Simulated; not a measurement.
**A strain series on BeS (wurtzite): xy shear, engineering strain (angle)**

BeS in the wurtzite structure, relaxed with r2SCAN in a PAW code, then strained (xy shear, engineering strain (angle); angles, axes as in the cell below) with the atoms relaxed again within the symmetry that is left. The symmetry is P6_3mc (No. 186, hexagonal); a = 3.434 Å, c = 5.660 Å in the conventional setting, 14.45 Å³ an atom. Be has 4 S at 2.11–2.12 Å; S has 4 Be at 2.11–2.12 Å. Note: simulated data, non-magnetic, for a generated structure that need not be the stable one.

```xyz
4
Lattice="3.4341 0.0000 0.0000 -1.7171 2.9740 0.0000 0.0000 0.0000 5.6604" Properties=species:S:1:pos:R:3 pbc="T T T"
Be    0.0000    1.9827    0.0029
Be    1.7171    0.9913    2.8331
S     0.0000    1.9827    2.1198
S     1.7171    0.9913    4.9499
```

Gaps are the least over each mesh (PBE 12×12×4, r2SCAN 12×12×4, HSE06 6×6×4 when unstrained) and the special points, which keep their unstrained names; stress is the change from the unstrained cell, compression positive.

| strain (%) | gap, PBE (eV) | gap, r2SCAN (eV) | gap, HSE06 (eV) | edges, HSE06 | xy stress, r2SCAN (GPa) | energy rise, r2SCAN (meV/atom) |
| --- | --- | --- | --- | --- | --- | --- |
| -5.86 | 3.474 | 3.893 | 4.454 | Γ → K | +4.12 | 10.9 |
| -0.5 | 3.671 | 4.075 | 4.634 | Γ → K | +0.35 | 0.1 |
| 0.0 | 3.687 | 4.091 | 4.651 | Γ → K | 0.00 | 0.0 |
| +1.5 | 3.640 | 4.042 | 4.602 | Γ → K | -1.05 | 0.7 |
| +3.0 | 3.591 | 3.991 | 4.551 | Γ → (1/3, 0.341, 0) | -2.11 | 2.9 |

With PBE the edges change from Γ → M (indirect) to Γ → K (indirect) between -5.86 and -0.5 %.

The meshes of the hybrids are coarse, so their gaps aren't converged to the digits shown.

Wall-clock times with 4 atoms in the input: PBE single point (5 runs), 2.4 to 13 s each; r2SCAN single point (5 runs), 5 to 26 s each; HSE06 single point (5 runs), 20 s to 2.1 min each. They ran on 2 to 4 threads of Arm Neoverse V1 or Intel Xeon 6975P-C (Granite Rapids), where recorded. The times give a sense of scale, and aren't a controlled comparison. Some hosts were shared, so the times are rough. The program was a development build.
